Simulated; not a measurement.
**YSb: all-electron results**

```yaml
crystal:
  lattice:
    - [5.28521, 0.00000, 0.00000]
    - [-2.64261, 4.57713, 0.00000]
    - [0.00000, 0.00000, 6.12878]
  atoms:
    - { symbol: Y, position: [0.33333, 0.66667, 0.93800] }
    - { symbol: Y, position: [0.66667, 0.33333, 0.43800] }
    - { symbol: Sb, position: [0.33333, 0.66667, 0.43800] }
    - { symbol: Sb, position: [0.66667, 0.33333, 0.93800] }
```

Atoms are numbered in the order listed.

The cell was built from the wurtzite type and relaxed in the same program, and has space group P6_3/mmc; it needn't be a known or the stable phase. The relaxation left the symmetry of that type.

No spin–orbit coupling, which matters for the heavy atoms here.

All numbers are computed: DFT, PBE, all-electron LAPW, scalar-relativistic; DFT, PBE, PAW with the program's default frozen-core files, scalar-relativistic.

For LAPW: a Γ-centred 8×8×5 k mesh, Fermi–Dirac smearing of 0.05 eV, basis error target 0.5 meV/atom, no spin polarisation. PAW takes a cutoff of 420 eV at this cell. The runs share mesh, smearing and spin set-up. Values come from LAPW unless marked.

- Löwdin charges (with 0.10 e of the cell spilling out of the atomic basis, so their sizes and signs hang on that basis): Y1 0.62, Sb3 -0.58 e
- Band gap: none: bands cross the Fermi level, a metal
- Volume per atom: 37.07 Å³
- Pressure at this cell: 0.1 kbar

Predict this quantity. Bader charges (from the PAW run).

Y1 +1.65, Sb3 -1.65 e.

Density of states at the Fermi level (0.2 eV bin): what does the calculation give?

0.09 states/eV per cell.

Timing: of two timed runs behind this (inputs of 4 atoms), the shorter took 53 s of wall time and the longer 89 s, on one thread (processor not recorded). The program was a development build.
